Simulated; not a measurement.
**Relaxing zincblende-structured BiPd**

Method: r²SCAN, scalar-relativistic; no spin polarisation; PAW, 500 eV, 10×10×10 k-mesh, Gaussian smearing of 0.05 eV; PAW files: the program's generated set soft_2.

The start was a prototype's sites filled with these elements. The Crystallography Open Database lists the compound in space groups Cmc21, P63/mmc, so this is a trial structure.

The first cell:

```
CELL_PARAMETERS angstrom
0.00000 2.79792 2.79792
2.79792 0.00000 2.79792
2.79792 2.79792 0.00000
ATOMIC_POSITIONS crystal
Pd 0.00000 0.00000 0.00000
Bi 0.25000 0.25000 0.25000
```

The first steps of the search for zero pressure:

| run | level | k-mesh | kind | V (Å³/atom) | P (GPa) | gap on the mesh (eV) |
| --- | --- | --- | --- | --- | --- | --- |
| 1 | PBE, 420 eV | 6×6×6 | fixed cell | 21.90 | 41.5 | metal |

(1) At which volume does r²SCAN reach zero pressure?

Answer:

(1) 29.08 Å³/atom, about 32.8 % over the start.

The steps that followed:

| run | level | k-mesh | kind | V (Å³/atom) | P (GPa) | E − E(final) (meV/atom) | gap on the mesh (eV) |
| --- | --- | --- | --- | --- | --- | --- | --- |
| 2 | PBE, 420 eV | 6×6×6 | fixed cell | 24.53 | 19.9 | – | metal |
| 3 | PBE, 420 eV | 6×6×6 | fixed cell | 27.48 | 7.0 | – | metal |
| 4 | PBE, 420 eV | 6×6×6 | fixed cell | 30.35 | -0.4 | – | metal |
| 5 | PBE, 420 eV | 6×6×6 | fixed cell | 30.16 | 0.0 | – | metal |
| 6 | r²SCAN | 10×10×10 | fixed cell | 30.16 | -2.2 | 7.7 | metal |
| 7 | r²SCAN | 10×10×10 | fixed cell | 29.73 | -1.3 | 2.9 | metal |
| 8 | r²SCAN | 10×10×10 | fixed cell | 29.08 | 0.0 | 0.0 | metal |

The cell is relaxed to zero pressure at this level.

The final structure (symmetry read at 0.01 Å). The structure is cubic, space group F-43m (No. 216). Conventional cell: a = 6.150 Å, b = 6.150 Å, c = 6.150 Å, α = 90.00°, β = 90.00°, γ = 90.00°. Pd (site symmetry -43m) is surrounded by 4 Bi at 2.66 Å. Bi (site symmetry -43m) has 4 Pd at 2.66 Å as nearest neighbours. (Shells end 15 % past the nearest neighbour.)

- At the final geometry the gap, band path included, is zero (metallic).
- The equation of state gives B0 = 65 GPa and B0′ = 5.3.
- Against the elements' standard states, run alike and uncorrected, the formation energy is 0.15 eV/atom, so this structure is unstable against them at this level.
- The runs in the table took roughly 0.7 core-minutes.

**Why it comes out so.**

The calculation's cell holds 33 valence electrons, an odd number. Without magnetic order each band takes two, so one stays part-filled and the crystal must be a metal. (Only strong correlation, outside this picture, could make a Mott insulator of it.)

Spin–orbit coupling, which matters for such heavy elements, is left out.
